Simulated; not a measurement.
## A relaxed cell of HfRu3 against its rivals

Atoms and cell were relaxed at zero pressure (-4.4 % in volume from the start). The relaxed cell:

```
Ru Hf
1.0
     3.92440    0.00000    0.00000
     0.00000    3.92440    0.00000
     0.00000    0.00000    3.92440
Ru Hf
3 1
Direct
  0.00000 0.50000 0.50000
  0.50000 0.00000 0.50000
  0.50000 0.50000 0.00000
  0.00000 0.00000 0.00000
```

Space group Pm-3m (No. 221); conventional cell a = 3.924 Å, b = 3.924 Å, c = 3.924 Å, α = 90.00°, β = 90.00°, γ = 90.00°.

Method: r2SCAN, PAW datasets, plane waves to 500 eV, 9×9×9 Γ-centred mesh, fermi-dirac occupations of width 0.100 eV. Spin: none; no U, no spin-orbit coupling.

Q: What is its formation energy?

A: -0.193 eV an atom at 0 K against the elements' lowest computed crystals and the free molecules of gases, with no empirical correction.

Q: Does it lie on the convex hull?

A: Among the phases that we computed and relaxed alike, the lowest mixture with other formulas is 50 % Ru + 50 % HfRu (shares of atoms). The cell lies 238 meV an atom above it, so it would gain by splitting into them.

The start was: a known structure type with other elements put in, at an estimated volume. An invented cell need not be a known compound.

Caveats: differences under 20 meV an atom lie within the error of meshes and cutoff; no moments were allowed, so a magnetic state may lie lower; the relaxation keeps the start's symmetry, so a distorted cell may lie lower.

Run time: the run behind this (4 atoms in its input) took 2 min (wall time) on 2 threads of Arm Neoverse N1, with a peak memory of 0.63 GiB. Command: `dft run input.yaml --threads 2 --pin off --max-ram 2560MiB --backend cpu --events-out ev --progress --plain --runs-dir out`. The host was shared with other jobs. The program was a development build.
